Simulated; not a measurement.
BaCuBi, two films stacked

```yaml
crystal:
  lattice:
    - [4.63925, -0.02537, -0.02147]
    - [-2.34159, 4.00293, -0.03884]
    - [-0.09047, -0.24121, 19.75218]
  atoms:
    - { symbol: Cu, position: [0.78555, 0.61225, 0.29480] }
    - { symbol: Cu, position: [0.11302, 0.26560, 0.06030] }
    - { symbol: Bi, position: [0.78375, 0.61315, 0.06008] }
    - { symbol: Bi, position: [0.11793, 0.27437, 0.29682] }
    - { symbol: Ba, position: [0.45925, 0.93905, 0.41386] }
    - { symbol: Ba, position: [0.45536, 0.94417, 0.17857] }
    - { symbol: Cu, position: [0.75306, 0.28621, 0.67957] }
    - { symbol: Cu, position: [0.07373, 0.93839, 0.91849] }
    - { symbol: Bi, position: [0.76023, 0.28983, 0.91917] }
    - { symbol: Bi, position: [0.10247, 0.95812, 0.67965] }
    - { symbol: Ba, position: [0.40932, 0.60574, 0.79738] }
    - { symbol: Ba, position: [0.41219, 0.60312, 0.55904] }
```

Level: PBE, no spin polarisation; 420 eV; 5×5×1 Γ-centred mesh; fermi-dirac occupations (width 0.1 eV); the program, fixed geometry.

Question: What is the formation energy?

Answer: -0.23 eV an atom against the elements' usual phases (free molecules for gases, crystals otherwise, with no correction for O₂ or N₂), so it is bound against them; other compounds may still compete. Relaxing would lower it.

Question: Is the cell too large or too small?

Answer: The pressure is 2.8 GPa (compression positive), so with the atoms held at these fractions the cell would first expand; the forces are large, so a full relaxation may end otherwise. The principal stresses 2.0, 2.8, 3.7 GPa differ, so its shape would change too.

Question: Metal or insulator?

Answer: It is a metal, with about 9.3 states/eV a cell as the mean within 0.25 eV of the Fermi level.

Question: Where is the largest force?

Answer: The largest is on Ba12: 1.14 eV/Å, components (0.14, -0.34, 1.08). It makes 171° with the line to a nearest neighbour, Ba5 at 3.24 Å, pointing away from it.

Origin: two films stacked, so it need not be a known compound. Caveats: the k mesh is coarse if the cell is a metal.

Run time: the run behind this (12 atoms in its input) took 1.7 min of wall time on 2 threads (processor not recorded). Launch command: `dft run input.yaml --threads 2 --pin off --max-ram 2560MiB --backend cpu --events-out ev --progress --plain --runs-dir out`. The program was a development build.
